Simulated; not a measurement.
What settings do to one calculation: Y started on a Si site next to a P vacancy in chalcopyrite MgSiP2, 15 atoms, charge +2

unnamed code (PAW, plane waves), atoms fixed. The base input:

```yaml
crystal:
  lattice:
    - [5.732952, -0.000035, -0.000007]
    - [-0.000035, 5.732952, -0.000007]
    - [-0.000012, -0.000012, 10.082218]
  atoms:
    - { symbol: Mg, position: [0.999118, 0.001445, 0.997255] }
    - { symbol: Mg, position: [0.998010, 0.495255, 0.248582] }
    - { symbol: Mg, position: [0.494624, 0.001176, 0.751461] }
    - { symbol: Mg, position: [0.498576, 0.505666, 0.502538] }
    - { symbol: Si, position: [0.997824, 0.999044, 0.496317] }
    - { symbol: Si, position: [0.501848, 0.505184, 0.999954] }
    - { symbol: Si, position: [0.008074, 0.503343, 0.749002] }
    - { symbol: Y, position: [0.496280, 0.000960, 0.249345] }
    - { symbol: P, position: [0.209871, 0.254055, 0.625745] }
    - { symbol: P, position: [0.704706, 0.747285, 0.125098] }
    - { symbol: P, position: [0.755597, 0.211776, 0.373109] }
    - { symbol: P, position: [0.244424, 0.790106, 0.376438] }
    - { symbol: P, position: [0.248083, 0.708656, 0.874528] }
    - { symbol: P, position: [0.791800, 0.750327, 0.625663] }
    - { symbol: P, position: [0.751298, 0.294605, 0.873292] }
kpoints:
  mp_grid: { grid: [2, 2, 2], shift: [0.5, 0.5, 0.5] }
hamiltonian:
  xc: pbesol
total_charge: 2
scf:
  occupations: { method: fermi_dirac, width: 0.01 }
output:
  forces: true
  eigenvalues: true
  populations: true
  charged_corrections: { epsilon: 10 }
```

Command:

```sh
dft run in.yaml --threads 7 --pin off --max-ram 13300MiB --runs-dir r --events-out ev --progress --plain
```

It converged in 10 iterations and 1.9 s of wall time on 7 threads of a Neoverse-V2 processor, on a host shared with other runs; peak host memory 0.9 GiB; largest force component 4.16 eV/Å. The cutoff was the default, 420 eV. The base isn't a converged reference: it has few k points, and its atoms are unrelaxed. Each run below changes the keys shown and caps the iterations.

```csv
run,changed,ending,iterations,free energy less the base (meV per atom),rms change of forces (eV/Å),change of pressure (GPa),"wall time (s, shared host)"
1,"mixing beta 0.6, max_iter 90",converged,10,0.0,0.000,–,1.5 CPU
2,"initial_magnetization 2, max_iter 4",not converged,–,–,–,–,–
3,"occupations methfessel_paxton, ecutrho_ratio 2, max_iter 90",converged,10,-0.1,0.000,–,1.6 CPU
4,"mixing beta 0.4, dr2_threshold 0.01, max_iter 60",converged,6,0.0,0.006,–,1.9 CPU
5,"max_iter 90, k points a 2×2×1 mesh centred on Γ, total_charge 1",converged,9,other zero,0.298,–,1 CPU
6,"mixing algorithm anderson, accuracy low (cutoff and grids as in the base), dr2_threshold 1e-05, max_iter 90",converged,9,0.0,0.000,–,1.8 CPU
7,"ecutwfc 480 eV, n_extra_bands 0, max_iter 50",refused,–,–,–,–,–
8,"ecutwfc 800 eV, n_extra_bands 0, max_iter 70",refused,–,–,–,–,–
```

«Other zero»: another functional, charge or dispersion term moves the zero of energy, so the difference says nothing of accuracy.

Question: Which changes leave the result alone, and which of the same physical model moves the forces most?

Answer: The forces move by under 0.002 eV/Å in runs 1, 3, 6. Among the runs with the same functional, charge and dispersion term, none moves them by over 0.01 eV/Å.

Question: Why did some runs give no result?

Answer: - run 2: did not converge after 4 iterations: dr2 = 2.72e-1 (threshold 1.00e-7), under the density mixer `msr1`, which `scf.mixing.algorithm: auto` chose by the deck's other keys (type `scf.mixing.algorithm: msr1` to keep it);
- run 7: inconsistent input (scf.n_extra_bands, scf.occupations.method): n_bands = 48 leaves no empty band above the 48 bands per channel that the deck's 96 electrons occupy, and the occupations search for the Fermi level (a smearing at a finite width, or tetrahedra): …
- run 8: inconsistent input (scf.n_extra_bands, scf.occupations.method): n_bands = 48 leaves no empty band above the 48 bands per channel that the deck's 96 electrons occupy, and the occupations search for the Fermi level (a smearing at a finite width, or tetrahedra): …
